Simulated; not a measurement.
What strain does to KH (h-MgO type)

KH, h-MgO type, relaxed with r2SCAN in a PAW code. The symmetry is P6_3/mmc (No. 194, hexagonal); a = 4.737 Å, c = 5.624 Å in the conventional setting, 27.32 Å³ an atom. Around K lie 5 H at 2.73–2.81 Å; around H lie 5 K at 2.73–2.81 Å.

The axes x, y and z are those of this cell:
```xyz
4
Lattice="4.7370 0.0000 0.0000 -2.3685 4.1024 0.0000 0.0000 0.0000 5.6235" Properties=species:S:1:pos:R:3 pbc="T T T"
K     0.0000    2.7349    1.4059
K     2.3685    1.3675    4.2177
H     2.3685    1.3675    1.4059
H     0.0000    2.7349    4.2177
```

Unstrained: With PBE the valence top lies at H and the conduction bottom at M, 3.489 eV higher; the smallest vertical gap, at k = (1/2, 0, 0.300), is 3.595 eV. With r2SCAN the valence top lies at H and the conduction bottom at M, 3.719 eV higher; the smallest vertical gap, at k = (0, -1/2, 1/4), is 3.862 eV. The HSE06 gap is indirect, 4.456 eV (H to M), below the direct gap of 4.577 eV at k = (1/2, 0, 0.300). Meshes: PBE 6×6×4, r2SCAN 6×6×4, HSE06 6×6×4. Strains are changes of length per length. After each strain the atoms were relaxed again with r2SCAN within the symmetry that the strain leaves, so tilts or polar shifts that break it weren't tested; points keep the names that they have in the unstrained zone. All values are calculated for a non-magnetic cell, which may be hypothetical.

Changes of the least gap in eV (an overlap counts as a negative gap):
```json
{"strain": "uniaxial +2.05 % along z", "volume change (%)": "+2.0", "space group": "P6_3/mmc", "PBE": "+0.019", "r2SCAN": "+0.022", "HSE06": "+0.014", "energy rise, r2SCAN (meV/atom)": "0.9"}
{"strain": "biaxial -4.82 % in x and y, z held", "volume change (%)": "-9.4", "space group": "P6_3/mmc", "PBE": "+0.064", "r2SCAN": "+0.061", "HSE06": "+0.098", "energy rise, r2SCAN (meV/atom)": "13.3"}
```

Uniaxial +2.05 % along z, other directions held. HSE06: the gap goes from 4.456 to 4.470 eV (+0.014 eV). Stress change with r2SCAN, compression positive: xx -0.10, yy -0.10, zz -0.51 GPa.

Biaxial -4.82 % in x and y, z held. HSE06: the gap goes from 4.456 to 4.554 eV (+0.098 eV). Stress change with r2SCAN, compression positive: xx +1.81, yy +1.81, zz +0.52 GPa.

Coordinates of k points refer to the reciprocal vectors of the primitive cell of the runs.

The meshes of the hybrids are coarse, so their gaps aren't converged to the digits shown.

Run times: 12 timed runs behind this (inputs of 4 atoms) needed 1.4 s to 6.4 min of wall time each (median 24 s), on 2 to 4 threads of Arm Neoverse N1 (where recorded). Among them: PBE single point (2 runs), 1.4 s each on 4 threads; r2SCAN single point (3 runs), 3.5 to 13 s each on 2 to 4 threads; PBE band structure, 9.7 s on 2 threads; r2SCAN relaxation, 36 s on 2 threads; PBE relaxation, 71 s on 2 threads; HSE06 single point (3 runs), 65 s to 6.4 min each on 2 to 4 threads. This isn't a like-for-like benchmark. Some hosts were shared, so the times are rough. The program was a development build.
